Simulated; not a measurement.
Zn2SeS, ordered on the zincblende lattice (P-4m2) with 4 atoms a cell at its r2SCAN geometry, run at 4 levels of theory. The cell comes from a prototype generator: it can be a known phase or a hypothetical one. No magnetic order is allowed.

The PBE+SOC input:
```yaml
crystal:
  lattice:
    - [3.9090676328, 0.0, 0.0]
    - [0.0, 3.9090676328, 0.0]
    - [0.0, 0.0, 5.5226618231]
  atoms:
    - { symbol: S, position: [0.0, 0.0, 0.0] }
    - { symbol: Zn, position: [0.0, 0.5, 0.7629141167] }
    - { symbol: Se, position: [0.5, 0.5, 0.5] }
    - { symbol: Zn, position: [0.5, 0.0, 0.2370858833] }
kpoints:
  mp_grid: { grid: [6, 6, 6] }
  band_path:
    path:
      - [0.0, 0.0, 0.0]
      - [0.0, 0.5, 0.0]
      - [0.5, 0.5, 0.0]
      - [0.0, 0.0, 0.5]
      - [0.0, 0.5, 0.5]
      - [0.5, 0.5, 0.5]
    npoints: 1
hamiltonian:
  xc: pbe
scf:
  occupations: { method: fixed }
  n_extra_bands: 10
magnetization:
  noncollinear: true
  spin_orbit: true
output:
  forces: true
  stress: true
  eigenvalues: true
```

Main results, then, where recorded, the levels near the gap in eV from the Fermi energy (columns number the bands from 0), one row a point of the path (Γ, X, M, Z, R, A):
```
Crystal: 4 atoms, lattice volume = 84.391 Å³
Symmetry: 8 space group operations + 8 with time reversal
Magnetic group: BNS 115.284 (UNI 944)
```
```
Basis set: ecut = 420 eV, 1675 PW (Γ)
k-points: 40 of 216 (time reversal used)
SCF 1 converged in 9 iterations: F = -13012.512432 eV  dr2 = 6.75e-8
Free energy (F): -13012.512432 eV
Fermi energy:    6.537425 eV
--- Forces (eV/Å), atoms counted from 1 ---
  atom   1  S       0.00000      0.00000      0.00000
  atom   2  Zn      0.00000      0.00000      0.02302
  atom   3  Se      0.00000      0.00000      0.00000
  atom   4  Zn      0.00000      0.00000    -0.02302
--- Stress (GPa, compression-positive) ---
        2.238171       0.000000       0.000000
        0.000000       2.238171       0.000000
        0.000000       0.000000       2.246221
  P = ⅓ Tr σ = 2.2409 GPa (22.409 kbar)
```
```tsv
band_40	band_41	band_42	band_43	band_44	band_45	band_46	band_47	band_48	band_49	band_50	band_51
-0.272	-0.272	-0.053	-0.053	0.000	0.000	1.529	1.529	3.075	3.075	3.592	3.592
-2.633	-2.633	-1.408	-1.408	-0.691	-0.691	4.115	4.115	4.570	4.570	6.027	6.027
-2.419	-2.419	-2.300	-2.300	-2.115	-2.115	2.806	2.806	3.266	3.266	3.617	3.617
-1.723	-1.723	-1.143	-1.143	-0.955	-0.955	3.836	3.836	3.941	3.941	4.282	4.282
-1.100	-1.100	-0.964	-0.964	-0.610	-0.610	2.659	2.659	2.906	2.906	6.330	6.330
-2.944	-2.944	-2.853	-2.853	-2.744	-2.744	5.399	5.399	5.468	5.468	5.620	5.620
```

With PBE+SOC the gap is 1.53 eV and direct, at Γ.

Question: Another run on the same cell gave
```
Basis set: ecut = 500 eV, 2157 PW (Γ)
k-points: 40 of 216 (time reversal used)
SCF 1 converged in 8 iterations: F = -13038.907035 eV  dr2 = 3.90e-8
Free energy (F): -13038.907035 eV
Fermi energy:    6.155433 eV
--- Forces (eV/Å), atoms counted from 1 ---
  atom   1  S       0.00000      0.00000      0.00000
  atom   2  Zn      0.00000      0.00000      0.00120
  atom   3  Se      0.00000      0.00000      0.00000
  atom   4  Zn      0.00000      0.00000    -0.00120
--- Stress (GPa, compression-positive) ---
        0.027190       0.000000       0.000000
        0.000000       0.027190       0.000000
        0.000000       0.000000       0.024354
  P = ⅓ Tr σ = 0.0262 GPa (0.262 kbar)
```
```tsv
band_20	band_21	band_22	band_23	band_24	band_25
-0.064	0.000	0.000	2.168	3.515	4.085
-2.595	-1.349	-0.619	4.702	5.206	6.548
-2.311	-2.311	-2.112	3.224	3.695	4.121
-1.678	-0.980	-0.980	4.380	4.450	4.850
-0.994	-0.902	-0.566	3.236	3.513	6.895
-2.866	-2.866	-2.735	5.851	5.924	6.263
```
Which level of theory and mesh gave it?

Answer: It is r2SCAN, on 6×6×6; the blocks that differ from the first input, but for the band path:
```yaml
hamiltonian:
  xc: r2scan
scf:
  occupations: { method: fixed }
  n_extra_bands: 5
```
(magnetization left out)
With r2SCAN the gap is 2.17 eV and direct, at Γ. The mean stress is close to zero (0.03 GPa).

Question: In the first input these blocks are replaced (the band path and keys that only write files left aside):
```yaml
kpoints:
  mp_grid: { grid: [4, 4, 4] }
hamiltonian:
  xc: hse06
scf:
  occupations: { method: fixed }
  n_extra_bands: 5
```
(magnetization left out)
What comes out?

Answer:
```
Basis set: ecut = 420 eV, 1675 PW (Γ)
k-points: 18 of 64 (time reversal used)
SCF 1 stopped early in 3 iterations: F = -13012.173077 eV  dr2 = 1.83e-5
Exchange kernel: α = 0.2500, screened, ω = 0.2079 Å⁻¹, Wigner–Seitz truncation, v(0) = 1037.1417 eV·Å³, q-mesh 4×4×4
SCF 2 stopped early in 6 iterations: F = -13014.508850 eV  dr2 = 6.36e-6
hybrid outer 1: dexx = +2.361e-2 eV, tail = 1.25e-4 eV
SCF 3 converged in 6 iterations: F = -13014.507851 eV  dr2 = 4.28e-10
hybrid outer 2: dexx = +2.317e-6 eV, tail = 5.85e-8 eV, Δε = 5.67e-3 eV, ΔF = 9.33e-4 eV/Å
Free energy (F): -13014.507851 eV
Fermi energy:    5.775247 eV
--- Forces (eV/Å), atoms counted from 1 ---
  atom   1  S       0.00000      0.00000      0.00000
  atom   2  Zn      0.00000      0.00000    -0.01023
  atom   3  Se      0.00000      0.00000      0.00000
  atom   4  Zn      0.00000      0.00000      0.01023
--- Stress (GPa, compression-positive) ---
        1.591460       0.000000       0.000000
        0.000000       1.591460       0.000000
        0.000000       0.000000       1.299316
  P = ⅓ Tr σ = 1.4941 GPa (14.941 kbar)
```
```tsv
band_20	band_21	band_22	band_23	band_24	band_25
-0.070	0.000	0.000	2.771	4.089	4.792
-2.685	-1.444	-0.609	5.462	5.934	7.236
-2.384	-2.384	-2.150	3.800	4.256	4.814
-1.788	-0.992	-0.992	5.069	5.165	5.454
-1.047	-0.914	-0.553	3.897	4.185	7.628
-3.053	-3.049	-2.768	6.484	6.606	7.137
```
HSE06 gives a direct gap of 2.77 eV at Γ. The mean pressure is +1.5 GPa (compression positive), so HSE06 would enlarge the cell's volume. The stress of a hybrid is loosely converged here.

PBE0. Against the first input these blocks differ (the band path and keys that only write files left aside):
```yaml
kpoints:
  mp_grid: { grid: [4, 4, 4] }
hamiltonian:
  xc: pbe0
scf:
  occupations: { method: fixed }
  n_extra_bands: 5
```
(magnetization left out)

```
Basis set: ecut = 420 eV, 1675 PW (Γ)
k-points: 18 of 64 (time reversal used)
SCF 1 stopped early in 3 iterations: F = -13012.172913 eV  dr2 = 1.78e-5
SCF 2 stopped early in 6 iterations: F = -13014.781497 eV  dr2 = 7.19e-6
hybrid outer 1: dexx = +3.157e-2 eV, tail = 1.34e-4 eV
SCF 3 converged in 6 iterations: F = -13014.780633 eV  dr2 = 7.08e-10
hybrid outer 2: dexx = +2.543e-6 eV, tail = 7.43e-8 eV, Δε = 4.67e-3 eV, ΔF = 3.46e-4 eV/Å
Free energy (F): -13014.780633 eV
Fermi energy:    5.411608 eV
--- Forces (eV/Å), atoms counted from 1 ---
  atom   1  S       0.00000      0.00000      0.00000
  atom   2  Zn      0.00000      0.00000    -0.00954
  atom   3  Se      0.00000      0.00000      0.00000
  atom   4  Zn      0.00000      0.00000      0.00954
--- Stress (GPa, compression-positive) ---
        1.377376       0.000000       0.000000
        0.000000       1.377376       0.000000
        0.000000       0.000000       1.094983
  P = ⅓ Tr σ = 1.2832 GPa (12.832 kbar)
```
```tsv
band_20	band_21	band_22	band_23	band_24	band_25
-0.060	0.000	0.000	3.429	4.777	5.500
-2.729	-1.466	-0.621	6.177	6.648	7.954
-2.414	-2.414	-2.172	4.483	4.943	5.517
-1.816	-1.010	-1.010	5.767	5.875	6.152
-1.059	-0.921	-0.562	4.586	4.873	8.354
-3.102	-3.098	-2.812	7.194	7.323	7.877
```

PBE0 gives a direct gap of 3.43 eV at Γ. At this geometry PBE0 finds +1.3 GPa, compression counted positive: its own equilibrium volume is larger. The stress of a hybrid is loosely converged here.

The hybrids run on coarser meshes, which limits their stresses and small splittings of levels.

Totals of different functionals, or with and without spin-orbit coupling, can't be compared.

Only the levels marked +SOC include spin-orbit coupling.

The meshes of the hybrids are coarse, so their gaps aren't converged to the digits shown.

Cost: 7 timed runs behind this (inputs of 4 atoms) took 12 to 91 s of wall time each (median 34 s), on 2 threads of Arm Neoverse V1. Among them: PBE band structure, 12 s; r2SCAN single point, 17 s; PBE relaxation, 23 s; r2SCAN relaxation, 34 s; PBE0 single point, 91 s; HSE06 single point, 91 s. Launch command: `dft run input.yaml --threads 2 --pin off --max-ram 2211MiB --backend cpu --events-out ev --progress --plain --runs-dir out`. Each time covers all that its run computed. The hosts were shared, and the program was a development build.
